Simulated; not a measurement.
Method: DFT PBE, scalar-relativistic, plane waves, PAW. Settings: cutoff 420 eV, Γ-centred meshes spaced at most about 0.3 Å⁻¹, and about 0.25 Å⁻¹ or finer for metals (2π included), Gaussian smearing. No spin polarisation.

Temperature and zero-point effects are left out.

Problem. Order these relaxed structures of MgNb2O5 by energy, lowest first, with the energy over the lowest of them.
A.

```xyz
8
Lattice="3.8262 -1.5416 0.0000 3.8262 1.5416 0.0000 -1.4557 0.0000 7.2606" Properties=species:S:1:pos:R:3 pbc="T T T"
Mg    3.0984    0.0000    3.6303
Nb    4.5609    0.0000    1.0578
Nb    1.6358    0.0000    6.2028
O     2.2898    0.0000    1.0623
O     5.9181    0.0000    4.6611
O     3.9069    0.0000    6.1983
O     0.2786    0.0000    2.5995
O     0.0000    0.0000    0.0000
```

B.

```xyz
16
Lattice="3.5862 0.0000 0.0000 0.0000 12.1604 0.0000 0.0000 0.0000 4.9009" Properties=species:S:1:pos:R:3 pbc="T T T"
Mg    0.0000    6.0802    4.2800
Mg    1.7931    0.0000    0.6210
Nb    1.7931    4.1787    2.2470
Nb    1.7931    7.9816    2.2470
Nb    0.0000    1.9015    2.6539
Nb    0.0000   10.2589    2.6539
O     1.7931    4.7269    0.5378
O     1.7931    7.4335    0.5378
O     1.7931    6.0802    3.0627
O     0.0000    8.0757    3.1367
O     0.0000    4.0847    3.1367
O     0.0000    1.3533    4.3631
O     0.0000   10.8070    4.3631
O     0.0000    0.0000    1.8382
O     1.7931    1.9955    1.7642
O     1.7931   10.1648    1.7642
```

C.

```xyz
16
Lattice="2.0427 -4.7741 0.0000 2.0427 4.7741 0.0000 0.0000 0.0000 10.2812" Properties=species:S:1:pos:R:3 pbc="T T T"
Mg    2.0427    2.9275    7.7109
Mg    2.0427   -2.9275    2.5703
Nb    2.0427   -3.2943    5.7341
Nb    2.0427   -3.2943    9.6876
Nb    2.0427    3.2943    0.5935
Nb    2.0427    3.2943    4.5470
O     2.0427    4.3016    6.2594
O     2.0427    4.3016    9.1623
O     2.0427    1.6444    9.4581
O     2.0427    1.6444    5.9637
O     2.0427   -4.3016    1.1189
O     2.0427   -4.3016    4.0217
O     2.0427   -1.6444    4.3175
O     2.0427   -1.6444    0.8231
O     2.0427    2.5536    2.5703
O     2.0427   -2.5536    7.7109
```

Solution. C (0 meV/atom), B (159 meV/atom), A (264 meV/atom). Forms: C Cmcm; B Pmmn; A C2/m. Counting O atoms around Mg and Nb (those within 1.25 times the shortest such distance or 1.15 times the sum of covalent radii, 1.27 where that leaves under three; a plus sign parts nearer from farther groups): C has Mg 6, Nb 6; B has Mg 4+4, Nb 1+4; A has Mg 4, Nb 2+6. All come from invented guesses.

A magnetic state wasn't ruled out in cells without spin, among them Cmcm, Pmmn. Cells relaxed within their symmetry can be saddle points. Some types were kept out of the candidates beforehand, so the set may lack a known form.
